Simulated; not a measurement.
**SiCl$_{4}$: zone-centre modes**

All numbers below come from DFT PBE, scalar-relativistic, plane waves, PAW. Settings: 420 eV plane-wave cutoff, Γ-centred 4×4×4 mesh, fixed occupations. No spin polarisation. Phonons by linear response, acoustic sum rule imposed.

Equilibrium structure at this level:
```xyz
5
Lattice="6.1385 -3.1110 -0.0027 6.1385 3.1110 -0.0027 -3.1567 0.0000 5.3707" Properties=species:S:1:pos:R:3 pbc="T T T"
Si    6.1385    3.1110   -0.0027
Cl    4.5941   -1.9353    4.9553
Cl    4.5262   -1.9353    0.4099
Cl    6.5545    1.9353    1.6087
Cl    2.5658    1.9353    3.7566
```

It was reached by relaxing an invented guess, and it needn't be the stable form of this composition. Modes under 40 cm⁻¹ are poorly fixed. No dispersion correction is applied, so modes and constants that involve weak contacts between layers, chains or molecules come out too soft.

(1) Is this structure stable against zone-centre distortions?

(2) List the optical modes at Γ without the LO field (i marks imaginary ones).

## Answers

(1) Yes, at Γ: no optical mode is imaginary. Strains and other wave vectors aren't tested by this run.

(2)
```csv
frequency (meV),degeneracy,IR intensity of the level ((D/Å)²/amu)
1.6,1,0.00
1.6,1,0.00
1.9,1,0.00
17.1,1,0.00
17.2,1,0.00
25.5,1,0.21
25.5,1,0.21
25.9,1,0.22
49.3,1,0.00
71.4,1,6.46
71.4,1,6.05
71.4,1,6.06
```

The PBE phonon run behind this took 82 s of wall time on 3 threads of Intel Xeon at 2.7 GHz, with a peak memory of 1.1 GiB. The command was `dft run input.yaml --threads 3 --pin off --max-ram 7680MiB --backend cpu --events-out ev --progress --plain --runs-dir out`. The host was shared with other jobs. The program was a development build.
